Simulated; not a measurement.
A relaxed cell of RbTlS is given with its symmetry left out. The cell was found from a structure generator's guess, not taken from experiment.

All numbers below come from DFT PBE, scalar-relativistic, plane waves, PAW. Cutoff 420 eV, Γ-centred mesh, Gaussian smearing, no spin polarisation.

```
Rb Tl S
1.0
    -1.93360    1.93360    6.29373
     1.93360   -1.93360    6.29373
     1.93360    1.93360   -6.29373
Rb Tl S
1 1 1
Direct
  0.35413 0.35413 0.00000
  0.62740 0.62740 0.00000
  0.01846 0.01846 0.00000
```

Formation energies are uncorrected and refer to the elements' standard structures at the same level.

Question: What space group does it have?

Answer: I4mm (No. 107). Conventional cell: a = 3.867 Å, c = 12.587 Å. Around Rb lie 4 S at 3.43 Å, 1 Tl at 3.44 Å, 4 Rb at 3.87 Å, 4 Tl at 3.95 Å and 1 S at 4.23 Å; Tl is surrounded by 4 S at 3.06 Å, 1 Rb at 3.44 Å, 4 Tl at 3.87 Å and 4 Rb at 3.95 Å; S is surrounded by 4 Tl at 3.06 Å, 4 Rb at 3.43 Å, 4 S at 3.87 Å and 1 Rb at 4.23 Å.

Question: What is its formation energy per atom?

Answer: −0.599 eV/atom.

Question: Is it a metal?

Answer: No, the gap on the 10×10×10 mesh is 1.09 eV.

Question: From what recipe could a structure generator have reached it?

Answer: One such recipe: species swapped into a database cell of ZrTiCu (I4mm, No. 107). Other recipes can lead to the same cell.

The last run used a 10×10×10 mesh for its 3-atom cell and Gaussian smearing of 0.02 eV. These runs have no spin–orbit coupling, which can matter for Tl. Kohn–Sham gaps at this level usually fall short of measured ones. The missing spin–orbit coupling can work the other way here. The reference form of S is held partly by dispersion forces, which this level lacks. A structure relaxed within its symmetry needn't be a true minimum. Another cell of the same search, in R3m, lies 108 meV/atom lower, so this cell isn't the stable form at this level.

Timing: 3 of the runs behind this (PBE cell relaxation; inputs of 3 atoms) needed 24 s to 2.2 min of wall time each, on one thread of Intel Xeon Platinum 8259CL (Skylake/Cascade Lake). Launch command: `dft run input.yaml --threads 1 --pin off --max-ram 2560MiB --backend cpu --events-out ev --progress --plain --runs-dir out`. The hosts were shared with other jobs. The program was a development build.
